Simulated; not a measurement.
Structure: a 4-atom cell of SnGeTe2 built on rhombohedral GeTe (relaxed group Cm), at its r2SCAN minimum. Space group Cm (No. 8), monoclinic; conventional cell a = 7.927 Å, b = 4.327 Å, c = 7.524 Å, β = 108.3°, 30.63 Å³ an atom. Ge is surrounded by 3 Te at 2.83–2.84 Å; Te is surrounded by 2 Ge at 2.84 Å and 3 Sn at 3.03–3.40 Å; Sn is surrounded by 6 Te at 3.01–3.40 Å; Te is surrounded by 1 Ge at 2.83 Å and 3 Sn at 3.01–3.36 Å.

3 runs of the program on this cell differ in the functional (and in the settings that go with it). Levels are in eV from each run's valence top; v1 is the last filled band, c1 the first empty one.

Run A, mean stress 0.0 GPa (compression positive):
```tsv
point	v2	v1	c1	c2
Γ	-1.72	-0.09	0.56	0.89
C	-2.10	-0.62	1.23	2.58
Y₂	-1.62	-0.18	0.96	1.04
```

Run B, mean stress -0.4 GPa (compression positive):
```tsv
point	v2	v1	c1	c2
Γ	-1.81	-0.11	0.71	1.10
C	-2.22	-0.65	1.49	2.90
Y₂	-1.72	-0.16	1.23	1.32
```

Run C, mean stress -0.3 GPa (compression positive):
```tsv
point	v2	v1	c1	c2
Γ	-1.92	-0.13	1.20	1.61
C	-2.34	-0.71	2.00	3.47
Y₂	-1.80	-0.14	1.73	1.83
```

**Question.** Match the runs to r2SCAN, HSE06, PBE0.

**Answer.** A is r2SCAN, B is HSE06, C is PBE0. In order of the gap: r2SCAN 0.56, HSE06 0.71, PBE0 1.20 eV.

Simulation only: spin-unpolarised, and no claim that this is the phase found in nature.

No spin-orbit coupling is included; it can move band edges with weight on the heavy atoms by tenths of an eV.

The stress of a hybrid is loosely converged in these runs.

Run times: 6 timed runs behind this (inputs of 4 atoms) took 21 s to 2.2 min of wall time each (median 83 s), on 2 threads of AMD EPYC 7R13 (Zen 3), plus one NVIDIA H100 GPU for 2 of the runs. Among them: PBE band structure, 21 s on 2 threads; PBE relaxation, 69 s on 2 threads; r2SCAN relaxation, 97 s on 2 threads; HSE06 single point, 2.2 min on one NVIDIA H100 GPU, with 2 threads. This isn't a like-for-like benchmark. The hosts were shared with other jobs. The program was a development build.
